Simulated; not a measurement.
Method: DFT PBE, scalar-relativistic, plane waves, PAW. All cells share a 420 eV cutoff and Γ-centred k meshes spaced at most about 0.3 Å⁻¹ (2π included). No spin polarisation.

These are static total energies at zero pressure.

**Question.** Order these relaxed structures of TiBrF₃ by energy, lowest first, with the energy over the lowest of them.
1. Space group P1 (No. 1), triclinic, a = 5.076 Å, b = 5.098 Å, c = 6.648 Å, α = 102.8°, β = 104.3°, γ = 111.5°. Ti has 3 F at 1.76 Å and 1 Br at 2.35 Å; Br is surrounded by 1 Ti at 2.35 Å; F on its first site is surrounded by 1 Ti at 1.76 Å; F on its second site is surrounded by 1 Ti at 1.76 Å; 1 more site not described.
2. Space group P4/nmm (No. 129), tetragonal, a = 3.929 Å, c = 13.348 Å. Ti has 1 F at 1.78 Å, 4 F at 1.96 Å and 1 Br at 2.41 Å; around Br lies 1 Ti at 2.41 Å; F on a site of symmetry 4mm is surrounded by 1 Ti at 1.78 Å; F on a site of symmetry 2mm is surrounded by 2 Ti at 1.96 Å.

**Answer.** 1 (0 meV/atom), 2 (29 meV/atom). Counting Br or F atoms around Ti (for each partner element, those within 1.25 times its shortest distance or 1.15 times the sum of covalent radii, where it is the nearest in units of that sum or under 1.3): cell 1 has Ti 4; cell 2 has Ti 6. Both come from invented guesses.

No dispersion correction is applied, so the spacing and binding between layers, chains or molecules are poorly described (P1, P4/nmm), and this can change margins and order among such cells. Cells relaxed within their symmetry can be saddle points. Some structure types and database cells were kept out of the candidates from the start, so a known form may be missing.
